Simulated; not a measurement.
All numbers below come from an electronic-structure code, DFT PBE, scalar-relativistic, plane waves, PAW. All cells share a 420 eV cutoff and Γ-centred k meshes spaced about 0.3 Å⁻¹ or finer (0.25 for metals, 2π included). No spin polarisation in the final relaxations.

All energies are static (0 K, no zero-point motion). All come from trial cells, and lower structures may exist.

Problem. These unrelaxed guesses for NbAl2N3 are each relaxed within their symmetry. Order them by the energy at which they end, lowest first.
A.

Space group Cmc2_1 (No. 36). a = 9.800 Å, b = 5.650 Å, c = 5.100 Å, α = 90.00°, β = 90.00°, γ = 90.00°
| atom | site | symmetry | x | y | z |
| --- | --- | --- | --- | --- | --- |
| Al | 8b | 1 | 0.6740 | 0.8450 | 0.9950 |
| Nb | 4a | m.. | 0.0000 | 0.1700 | 0.4925 |
| N | 8b | 1 | 0.6446 | 0.8077 | 0.4113 |
| N | 4a | m.. | 0.0000 | 0.8865 | 0.3532 |

B.

Space group P-3m1 (No. 164). a = 3.712 Å, b = 3.712 Å, c = 6.645 Å, α = 90.00°, β = 90.00°, γ = 120.00°
```csv
atom,site,symmetry,x,y,z
Al,2d,3m.,0.6667,0.3333,0.6847
Nb,1a,-3m.,0.0000,0.0000,0.0000
N,2d,3m.,0.6667,0.3333,0.3561
N,1b,-3m.,0.0000,0.0000,0.5000
```

C.

Space group Immm (No. 71). a = 3.159 Å, b = 4.472 Å, c = 9.478 Å, α = 90.00°, β = 90.00°, γ = 90.00°
```tsv
atom	site	symmetry	x	y	z
Al	4i	mm2	0.0000	0.0000	0.6667
Nb	2a	mmm	0.0000	0.0000	0.0000
N	4j	mm2	0.5000	0.0000	0.8333
N	2d	mmm	0.0000	0.5000	0.0000
```

Solution. B (ends in P-3m1, 0 meV/atom), A (ends in Cmc2_1, 129 meV/atom), C (ends in Immm, 166 meV/atom).

With atoms moved at random, P-3m1 came back. Without a clear test, and held by symmetry: Cmc2_1 and Immm. Some candidate types were left out of the draw beforehand, so a known form may be missing.

Timing: 6 of the runs behind this (PBE cell relaxation; inputs of 6 to 12 atoms) took 26 s to 8.4 min of wall time each (median 87 s), on one thread of AMD EPYC (Zen 3). Launch command: `dft run input.yaml --threads 1 --pin off --max-ram 2560MiB --backend cpu --events-out ev --progress --plain --runs-dir out`. The hosts were shared with other jobs. The program was a development build.
